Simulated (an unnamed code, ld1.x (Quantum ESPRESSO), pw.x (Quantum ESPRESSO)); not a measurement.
# Equation-of-state test of one PAW potential (Fe)

ld1.x (Quantum ESPRESSO) 7.5 input, shortened:

```
&input
   title='Fe', zed=26., rel=1, dft='PBE', iswitch=3,
   config='[Ar] 3d6 4s1.5 4p0.5'
 /
 &inputp
   pseudotype=3, lpaw=.true., tm=.true., lloc=-1, rcloc=1.40,
   nlcc=.true., new_core_ps=.true.,
   which_augfun='BESSEL', rmatch_augfun=1.20
 /
6
3S  1  0   2.00   0.00  1.30  1.45  0.0
4S  2  0   1.50   0.00  1.30  1.45  0.0
3P  2  1   6.00   0.00  1.25  1.70  0.0
4P  3  1   0.50   0.00  1.25  1.70  0.0
3D  3  2   6.00   0.00  1.30  1.70  0.0
3D  3  2   0.00  -0.20  1.30  1.70  0.0
 &test
   configts(1)='3s2 3p6 3d6 4s1.5 4p0.5'
 /
```

Atomic tests: configuration tests: test run stopped at test 4 of 7 (negative rho); lowest eigenvalue of the overlap operator: -0.03 (s channel); it is negative, so in a basis up to 400 Ry S is not positive definite.

Crystal test: fcc Fe in pw.x 7.5, no spin, 16³ k-points, Fermi–Dirac smearing 0.01 Ry, cutoffs 70/560 Ry. The lattice is a test structure that the element need not adopt, and mesh and smearing are coarse. Spin polarisation and strong correlation are left out, which matters for this element.

pw.x input:

```
&control
  calculation='scf', prefix='x', pseudo_dir='./', outdir='./tmp', tstress=.true., disk_io='low'
/
&system
  ibrav=0, nat=1, ntyp=1, ecutwfc=70, ecutrho=560, nbnd=16,
  occupations='smearing', smearing='fd', degauss=0.01
/
&electrons
  conv_thr=1e-09, mixing_beta=0.4, electron_maxstep=70
/
ATOMIC_SPECIES
Fe 1.0 Fe.UPF
CELL_PARAMETERS angstrom
  0.00000000 1.72573308 1.72573308
  1.72573308 0.00000000 1.72573308
  1.72573308 1.72573308 0.00000000
ATOMIC_POSITIONS crystal
Fe 0.0000 0.0000 0.0000
K_POINTS automatic
16 16 16 0 0 0
```

```bash
pw.x < Fe.scf.in > Fe.scf.out
```

**Question.** How does the run end?

**Answer.** Failed (cdiaghg: S matrix not positive definite). The atomic test gives a lowest overlap eigenvalue of -0.03 in the s channel. The ghost test of this file was not conclusive. Its overlap operator is not positive definite. Atomic configuration tests: test run stopped at test 4 of 7 (negative rho). The log shows:

```
Message from routine setup:
     using ibrav=0 with symmetry is DISCOURAGED, use correct ibrav instead
     lattice parameter (alat)  =       4.6120  a.u.
     unit-cell volume          =      69.3661 (a.u.)^3
     number of electrons       =        16.00
     number of Kohn-Sham states=           16
     kinetic-energy cutoff     =      70.0000  Ry
     charge density cutoff     =     560.0000  Ry
     scf convergence threshold =      1.0E-09
     Exchange-correlation= SLA  PW   PBX  PBC
     number of k points=   145  Fermi-Dirac smearing, width (Ry)=  0.0100
     iteration #  1     ecut=    70.00 Ry     beta= 0.40
     total energy              =    -329.27609512 Ry
     estimated scf accuracy    <       0.14953566 Ry
     iteration #  2     ecut=    70.00 Ry     beta= 0.40
     total energy              =    -329.30514099 Ry
     estimated scf accuracy    <       0.02544933 Ry
     iteration #  3     ecut=    70.00 Ry     beta= 0.40
     total energy              =    -329.31107805 Ry
     estimated scf accuracy    <       0.00197967 Ry
     iteration #  4     ecut=    70.00 Ry     beta= 0.40
     Error in routine cdiaghg (59):
     S matrix not positive definite
```
